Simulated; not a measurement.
All numbers below come from an electronic-structure code, DFT PBE, scalar-relativistic, plane waves, PAW, and for the lanthanide a 4f-in-core norm-conserving potential. All cells share a 630 eV cutoff and Γ-centred k meshes spaced about 0.3 Å⁻¹ or finer (0.25 for metals, 2π included). No spin polarisation.

These are static total energies at zero pressure.

Two forms of DyMgF were relaxed alike.

1.

```xyz
6
Lattice="3.4910 0.0000 0.0000 0.0000 3.4910 0.0000 0.0000 0.0000 10.3439" Properties=species:S:1:pos:R:3 pbc="T T T"
Dy    0.0000    1.7455    3.9080
Dy    1.7455    0.0000    6.4359
Mg    0.0000    1.7455    9.1459
Mg    1.7455    0.0000    1.1980
F     0.0000    0.0000    0.0000
F     1.7455    1.7455    0.0000
```

2.

```xyz
6
Lattice="3.3377 0.0000 0.0000 0.0000 3.5891 0.0000 0.0000 0.0000 10.8105" Properties=species:S:1:pos:R:3 pbc="T T T"
Dy    1.6688    1.7945    6.6632
Dy    0.0000    0.0000    4.1473
Mg    1.6688    0.0000    9.6124
Mg    0.0000    1.7945    1.1981
F     0.0000    0.0000    0.1826
F     1.6688    1.7945   10.6279
```

Question: Which would you expect to be lower, and how large is the difference?

Answer: Cell 1 is lower, by 83 meV/atom. Cell 1 has space group P4/nmm (No. 129), 21.0 Å³/atom and no gap on its mesh; cell 2 has space group Pmmn (No. 59), 21.6 Å³/atom and no gap. Counting F atoms around Dy and Mg (those within 1.25 times the shortest such distance or 1.15 times the sum of covalent radii; the shortest distance is added where it exceeds 1.18 times the sum of covalent radii), cell 1 has Dy 4 from 4.3 Å, Mg 4 and cell 2 has Dy 1 from 4.0 Å, Mg 4. In cell 1, around Dy lie 8 Dy at 3.49–3.53 Å and 4 Mg at 3.67 Å; Mg has 4 F at 2.12 Å, 8 Mg at 3.44–3.49 Å and 4 Dy at 3.67 Å; F is surrounded by 4 Mg at 2.12 Å and 4 F at 2.47 Å. In cell 2, Dy is surrounded by 8 Dy at 3.34–3.59 Å, 2 Mg at 3.45 Å and 1 F at 3.96 Å; Mg has 4 F at 2.06–2.17 Å, 8 Mg at 3.34–3.59 Å and 2 Dy at 3.45 Å; around F lie 4 Mg at 2.06–2.17 Å, 4 F at 2.48 Å, 2 F at 3.34 Å, 2 F at 3.59 Å, 4 Mg at 3.92 Å and 1 Dy at 3.96 Å. Both come from trial cells of a structure search.

With atoms moved at random, cell 1 came back. Cell 2 had no clear such test and can be a saddle point.

The lanthanide is trivalent by construction, without f bands, f moments or other valences.

Wall time of the runs, where recorded: PBE cell relaxation (2 runs, 6 atoms), 2.9 to 6.3 min each on one thread; PBE phonon run, 13 min on 3 threads. They ran on AMD EPYC 7R43 (Zen 3). Launch command of the longest: `dft run input.yaml --threads 3 --pin off --max-ram 8448MiB --backend cpu --events-out ev --progress --plain --runs-dir out`. The times give a sense of scale, and aren't a controlled comparison. The hosts were shared with other jobs. The program was a development build.
